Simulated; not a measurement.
Method: DFT PBE, scalar-relativistic, plane waves, PAW. All cells share a 420 eV cutoff and Γ-centred k meshes spaced about 0.3 Å⁻¹ or finer (0.25 for metals, 2π included). No spin polarisation.

Relaxed structures of Bi4BN3, with energies over the first row. Coordination counts B or N atoms around Bi (for each partner element, those within 1.25 times its shortest distance or 1.15 times the sum of covalent radii, where it is the nearest in units of that sum or under 1.3; a slash parts the counts of unlike sites).

| # | form | sites | V (Å³/atom) | coordination | ΔE (meV/atom) |
| --- | --- | --- | --- | --- | --- |
| 1 | R3m | B 3a; Bi 9b, 3a; N 9b | 18.2 | Bi 3/4 | 0 |
| 2 | I4/mmm | B 2b; Bi 4c, 4e; N 4d, 2a | 17.1 | Bi 6 | 57 |
| 3 | P4/mmm | B 1a; Bi 2g, 1c, 1d; N 2h, 1b | 17.2 | Bi 6 | 67 |
| 4 | Pmmm | B 1a; Bi 1g, 2s, 1e; N 2t, 1c | 17.2 | Bi 6 | 81 |
| 5 | Cmmm | B 2d; Bi 4g, 4j; N 4e, 2c | 17.2 | Bi 6 | 101 |

A further structure, relaxed alike:

```
B Bi N
1.0
    -2.86053    2.86053    5.47151
     2.86053   -2.86053    5.47151
     2.86053    2.86053   -5.47151
B Bi N
1 4 3
Direct
  0.00000 0.00000 0.00000
  0.62883 0.62883 0.47977
  0.14906 0.14906 0.52023
  0.37117 0.85094 0.00000
  0.85094 0.37117 0.00000
  0.50000 0.00000 0.50000
  0.00000 0.50000 0.50000
  0.50000 0.50000 0.00000
```

Question: Where does it fall in the ranking, and at what energy?

Answer: It falls between rows 1 and 2, 38 meV/atom above row 1, with space group I-42m (No. 121) and 22.4 Å³/atom. Counting B or N atoms around Bi, this cell has Bi 4 and row 1 has Bi 3/4. B has 4 Bi at 2.43 Å and 4 N at 2.86 Å; Bi has 3 N at 2.29–2.36 Å and 1 B at 2.43 Å; N on a site of symmetry 222 is surrounded by 4 Bi at 2.36 Å, 2 B at 2.86 Å and 2 N at 2.86 Å; N on a site of symmetry -42m has 4 Bi at 2.29 Å and 4 N at 2.86 Å.

Even the lowest cell shown lies +0.85 eV/atom against the elements' standard structures at this level. The k mesh leaves some 4 meV/atom of noise in the energy of each metallic cell. No dispersion correction is applied, so the spacing and binding between layers, chains or molecules are poorly described (I-42m), and this can change margins and order among such cells. These runs have no spin–orbit coupling, which can matter for Bi. With atoms moved at random, the further cell ended within 5 meV/atom of its own energy, in a cell of lower symmetry. With atoms moved at random, row 1 (by 28 meV/atom) fell into a lower structure. Row 2, row 3, row 4 and row 5 had no clear such test and can be saddle points. Some types were kept out of the candidates beforehand, so the set may lack a known form.

Wall time of the runs, where recorded: PBE cell relaxation (6 runs, 8 atoms), 89 s to 3 min each on one thread; PBE phonon run, 3.4 min on 3 threads. They ran on Intel Xeon Platinum 8375C (Ice Lake). Launch command of the longest: `dft run input.yaml --threads 3 --pin off --max-ram 7680MiB --backend cpu --events-out ev --progress --plain --runs-dir out`. Each time covers all that its run computed. The hosts were shared, and the program was a development build.
